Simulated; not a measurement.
The calculation used DFT PBE, scalar-relativistic, plane waves, PAW. All cells share a 420 eV cutoff and Γ-centred k meshes spaced about 0.3 Å⁻¹ or finer (0.25 for metals, 2π included). Collinear spin where magnetic atoms keep a moment.

All energies are static (0 K, no zero-point motion).

Two relaxed structures of CsLiCr2Te2S3:

A. (ferromagnetic moments up to 2.7 μB)

```cif
data_structure
_symmetry_space_group_name_H-M 'P3m1'
_symmetry_Int_Tables_number 156
_cell_length_a 3.6036
_cell_length_b 3.6036
_cell_length_c 19.0665
_cell_angle_alpha 90.000
_cell_angle_beta 90.000
_cell_angle_gamma 120.000
_cell_volume 214.42
loop_
_atom_site_label
_atom_site_type_symbol
_atom_site_symmetry_multiplicity
_atom_site_Wyckoff_symbol
_atom_site_fract_x
_atom_site_fract_y
_atom_site_fract_z
_atom_site_occupancy
Cs1 Cs 1 a 0.00000 0.00000 0.37399 1
Li1 Li 1 c 0.66667 0.33333 0.01607 1
Cr1 Cr 1 a 0.00000 0.00000 0.86637 1
Cr2 Cr 1 b 0.33333 0.66667 0.16833 1
Te1 Te 1 b 0.33333 0.66667 0.53891 1
Te2 Te 1 c 0.66667 0.33333 0.77276 1
S1 S 1 a 0.00000 0.00000 0.10030 1
S2 S 1 b 0.33333 0.66667 0.92920 1
S3 S 1 c 0.66667 0.33333 0.23409 1
```

B. (ferromagnetic moments up to 2.6 μB)

```cif
data_structure
_symmetry_space_group_name_H-M 'C2/m'
_symmetry_Int_Tables_number 12
_cell_length_a 14.5792
_cell_length_b 4.2087
_cell_length_c 7.7091
_cell_angle_alpha 90.000
_cell_angle_beta 109.044
_cell_angle_gamma 90.000
_cell_volume 447.13
loop_
_atom_site_label
_atom_site_type_symbol
_atom_site_symmetry_multiplicity
_atom_site_Wyckoff_symbol
_atom_site_fract_x
_atom_site_fract_y
_atom_site_fract_z
_atom_site_occupancy
Cs1 Cs 2 b 0.00000 0.50000 0.00000 1
Li1 Li 2 c 0.00000 0.00000 0.50000 1
Cr1 Cr 4 i 0.82870 0.50000 0.43300 1
Te1 Te 4 i 0.80672 0.00000 0.17427 1
S1 S 4 i 0.66358 0.50000 0.39713 1
S2 S 2 d 0.00000 0.50000 0.50000 1
```

Question: Which form is favoured at zero pressure, and by what margin per atom?

Answer: A is lower, by 52 meV/atom. A has space group P3m1 (No. 156), 23.8 Å³/atom and no gap on its mesh; B has space group C2/m (No. 12), 24.8 Å³/atom and no gap. Counting S or Te atoms around Cr, Cs and Li (for each partner element, those within 1.25 times its shortest distance or 1.15 times the sum of covalent radii, where it is the nearest in units of that sum or under 1.3; a plus sign parts groups by distance over the sum of covalent radii), A has Cs 6, Li 6, Cr 6 and B has Cs 12, Li 2+2, Cr 6. Both come from trial cells of a structure search.

No dispersion correction is applied, so the spacing and binding between layers, chains or molecules are poorly described (P3m1), and this can change margins and order among such cells. These runs have no spin–orbit coupling, which can matter for Te. No Hubbard U is applied to the 3d shell of Cr. The magnetic state reached may not be the lowest. With atoms moved at random, A came back. B had no clear such test and can be a saddle point. Some candidate types were left out of the draw beforehand, so a known form may be missing.

Time and hardware: two of the runs behind this (PBE cell relaxation; inputs of 9 atoms) took 12 min of wall time each, on one thread of Intel Xeon Platinum 8488C (Sapphire Rapids). Launch command: `dft run input.yaml --threads 1 --pin off --max-ram 2816MiB --backend cpu --events-out ev --progress --plain --runs-dir out`. The hosts were shared, so the times are rough. The program was a development build.
